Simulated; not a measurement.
Structure: AgF, h-MgO type, at its r2SCAN minimum. Space group P6_3/mmc (No. 194), hexagonal; a = 4.117 Å, c = 4.859 Å in the conventional setting, 17.83 Å³ an atom. Ag is surrounded by 5 F at 2.38–2.43 Å; F is surrounded by 5 Ag at 2.38–2.43 Å.

The questions ask for values computed with a plane-wave code on this geometry. Non-magnetic throughout. Whether this structure exists isn't addressed.

Problem. Is there a gap with LDA, and of what kind?

Solution. LDA gives no gap: the lowest nominally empty band dips 0.37 eV below the top of the last filled one (its bottom at Γ, the top at H), so the cell is a metal or semimetal at this level.

Problem. What does PBE give for the gap (12×12×6 mesh)?

Solution. PBE gives no gap: the lowest nominally empty band dips 0.14 eV below the top of the last filled one (its bottom at Γ, the top at H), so the cell is a metal or semimetal at this level.

Problem. What does PBE+SOC give for the gap (12×12×6 mesh)?

Solution. With PBE+SOC the bands overlap by 0.17 eV (counted from 1, band 52 peaks at H and band 53 bottoms out at Γ): no gap. Spin-orbit coupling itself accounts for -0.04 eV.

Problem. What does r2SCAN give for the gap (12×12×6 mesh)?

Solution. With r2SCAN the valence top lies at H and the conduction bottom at Γ, 0.23 eV higher; the smallest vertical gap, at Γ, is 0.67 eV.

Problem. Estimate the gap with HSE06 on 6×6×4.

Solution. HSE06 gives an indirect gap of 1.70 eV, from H to Γ; the least direct gap is 2.15 eV at Γ.

Only the levels marked +SOC include spin-orbit coupling.

The meshes of the hybrids are coarse, so their gaps aren't converged to the digits shown.

Run times: 7 timed runs behind this (inputs of 4 atoms) took 6 s to 2.7 min of wall time each (median 26 s), on 2 threads (processor not recorded). Of these: LDA single point, 6 s; PBE band structure, 11 s; r2SCAN single point, 13 s; r2SCAN relaxation, 26 s; PBE relaxation, 89 s; HSE06 single point, 2.7 min. The times give a sense of scale, and aren't a controlled comparison. The program was a development build.
